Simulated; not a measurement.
## ThSb, relaxed from a PbO-type start to space group P4/mmm (read at 0.02 Å)

Level of theory: DFT, PBE, scalar-relativistic, no spin polarisation; plane waves to 420 eV with PAW datasets, Γ-centred 6×6×8 mesh, 0.05 eV Gaussian smearing. The datasets are the program's generated set soft_2.

```
CELL_PARAMETERS angstrom
5.54147 0.00000 0.00000
0.00000 5.54147 0.00000
0.00000 0.00000 3.87997
ATOMIC_POSITIONS crystal
Th 0.50000 0.00000 0.49987
Th 0.00000 0.50000 0.50013
Sb 0.00000 0.00000 0.00000
Sb 0.50000 0.50000 0.00000
```

This is a trial structure; measured cells of the compound in the Crystallography Open Database are in space group Fm-3m (rock salt).

The geometry was held at a volume where PBE isn’t at zero pressure and stays fixed; the gap of the first row includes a band path, the others are on their meshes. A negative pressure means that the level wants a smaller cell.

```csv
level,k-mesh,gap (eV),P (GPa),f electrons (Löwdin),rough cost (core-min)
PBE,6×6×8,metal,-2.6,0.52,–
```

Question: What do the gap and the pressure become under r²SCAN (6×6×8, 500 eV)?

Answer: Gap zero (metallic), pressure -2.5 GPa; cost about 50 core-seconds.

Question: And under PBEsol (6×6×8): gap, pressure?

Answer: Gap zero (metallic), pressure -5.7 GPa; cost roughly 17 core-seconds.

Question: And under LDA (6×6×8): gap, pressure?

Answer: Gap zero (metallic), pressure -7.2 GPa; cost roughly 16 core-seconds.

Question: And under PBE with spin–orbit coupling (6×6×8): gap, pressure?

Answer: Gap zero (metallic), pressure -2.7 GPa; cost roughly 2.5 core-minutes.

**Reading the ladder.**

The pressures rise from LDA over PBEsol to PBE. The gradient terms favour an uneven density and so weaken the binding; PBEsol's are smaller than PBE's, and LDA has none.

Pressures are a third of the stress tensor's trace; costs are rough, on shared cores (Arm Neoverse V1).
